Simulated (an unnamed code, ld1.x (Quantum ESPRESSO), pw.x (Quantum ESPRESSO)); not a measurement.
## From atom to crystal: ultrasoft potential for nitrogen

* Element: N (Z = 7)
* Generator: ld1.x (Quantum ESPRESSO) 7.5
* Type: ultrasoft
* Functional: PBE
* Relativity: scalar-relativistic
* Frozen core: [He]
* Valence charge: 5
* Reference configuration: 2s2 2p3
* Partial waves: 2s (bound): rcut 0.85, rcutus 1.15 bohr; 2s channel at -0.85 Ry: rcut 0.85, rcutus 1.15 bohr; 2p (bound): rcut 1.70, rcutus 2.20 bohr; 2p channel at 3 Ry: rcut 1.70, rcutus 2.20 bohr
* Local potential: all-electron potential smoothed inside 1.60 bohr (lloc = -1)
* Core correction: a·sin(br)/r model core inside 1.10 bohr
* Augmentation charge: PSQ, inside the norm-conserving radii

Atomic tests: cutoffs needed: 15 Ry and 25 Ry (the cutoffs (Ry, on a coarse ladder) from which the occupation-weighted sum of valence levels, in a spherical-Bessel basis at the reference potential, stays within 10 and 1 mRy of its value at 400 Ry); ghost test: no extra level below or beside the all-electron valence levels (s, p, d, f tested) (spherical-Bessel basis up to 400 Ry, 20 bohr box); configuration tests: 1 of 7 tests not solved or not reliable.

Crystal test: bcc N in pw.x 7.5, no spin, 18³ k-points, Fermi–Dirac smearing 0.01 Ry, cutoffs 40/400 Ry. The reference is all-electron LAPW (unnamed code) with the same functional, mesh and smearing; V0 and B0 come from Birch–Murnaghan fits to the pressures at five volumes. Errors are pseudo minus all-electron; Δ is the rms difference of the E(V) curves that follow from these fits, minima aligned, over ±6 % about the mean V0. Mesh and smearing are coarse, so the numbers serve the comparison and aren't converged zero-temperature values; the lattice is a test structure that the element need not adopt. Spin polarisation is left out.

All-electron: a0 = 2.438 Å (V0 = 7.24 Å³/atom), B0 = 184.8 GPa.

Q: How far does the potential miss the all-electron equation of state?

A: mean pressure error (GPa): -0.95; a0 (Å): 2.434; a0 error (%): -0.17; B0 error (%): +1.3; Δ (meV/atom): 1.5. The largest radius (2.20 bohr) exceeds half the bond length (2.00 bohr), so the spheres overlap, which is one possible source of error among others. Atomic configuration tests: 1 of 7 tests not solved or not reliable.

| V (Å³/atom) | P all-electron (GPa) | P pseudo (GPa) |
| --- | --- | --- |
| 6.885 | 10.40 | 9.38 |
| 7.066 | 4.82 | 3.84 |
| 7.247 | -0.09 | -1.04 |
| 7.428 | -4.43 | -5.34 |
| 7.609 | -8.24 | -9.12 |

Q: At the middle volume, how do free energy and pressure move when the wave cutoff is lowered (ecutrho held at 400 Ry)?

A:

```
cutoff (Ry)  shift of F (meV/atom)  shift of P (GPa)
         18                  +17.6             -0.98
         24                   +7.1             -0.18
         32                   +2.5             +0.09
```

The run at the middle volume (195 k-points, 7 iterations) took about 6.7 s on one core of a shared host (Neoverse-V1, 32 threads, 247 GiB, load 11).
